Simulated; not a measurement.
InP in the wurtzite structure was relaxed with 3 functionals, cell and atoms free, the symmetry of the start kept (meshes: PBE 6×6×4, r2SCAN 6×6×4, PBEsol 6×6×4). All values are calculated for a non-magnetic cell, which may be hypothetical.

The r2SCAN result:
```cif
data_structure
_symmetry_space_group_name_H-M 'P 1'
_symmetry_Int_Tables_number 1
_cell_length_a 4.1703
_cell_length_b 4.1703
_cell_length_c 6.8449
_cell_angle_alpha 90.000
_cell_angle_beta 90.000
_cell_angle_gamma 120.000
_cell_volume 103.09
loop_
_atom_site_label
_atom_site_type_symbol
_atom_site_fract_x
_atom_site_fract_y
_atom_site_fract_z
_atom_site_occupancy
In1 In 0.33333 0.66667 0.00025 1
In2 In 0.66667 0.33333 0.50025 1
P1 P 0.33333 0.66667 0.37475 1
P2 P 0.66667 0.33333 0.87475 1
```

Space group P6_3mc (No. 186), hexagonal; conventional cell a = 4.170 Å, c = 6.845 Å, 25.77 Å³ an atom. In is surrounded by 4 P at 2.56 Å; P is surrounded by 4 In at 2.56 Å.

Problem. Order the functionals by the relaxed volume, smallest first.
A. PBEsol
B. PBE
C. r2SCAN

Solution. A (25.38 Å³/atom), C (25.77 Å³/atom), B (26.44 Å³/atom).

Problem. What lattice does PBEsol give?

Solution. a = 4.150 Å, c = 6.806 Å; the volume differs by -1.5 % from r2SCAN's. In is surrounded by 4 P at 2.54–2.55 Å; P is surrounded by 4 In at 2.54–2.55 Å.

Problem. What lattice does PBE give?

Solution. a = 4.206 Å, c = 6.901 Å; the volume differs by +2.6 % from r2SCAN's. Around In lie 4 P at 2.58–2.59 Å; around P lie 4 In at 2.58–2.59 Å.

Problem. Held at the r2SCAN cell, what mean stress does PBE find, and does its sign point to its own minimum?

Solution. Yes. PBE +1.63 GPa, and its relaxed volume is +2.6 % from r2SCAN's. Compression counts positive, so a positive stress asks for a larger cell.

Wall-clock times with 4 atoms in the input: PBE relaxation, 9.4 s; PBEsol relaxation, 10 s; PBE band structure, 13 s; r2SCAN relaxation, 28 s. They ran on 2 threads of Arm Neoverse V1. Launch command: `dft run input.yaml --threads 2 --pin off --max-ram 2211MiB --backend cpu --events-out ev --progress --plain --runs-dir out`. The times give a sense of scale, and aren't a controlled comparison. The hosts were shared with other jobs. The program was a development build.
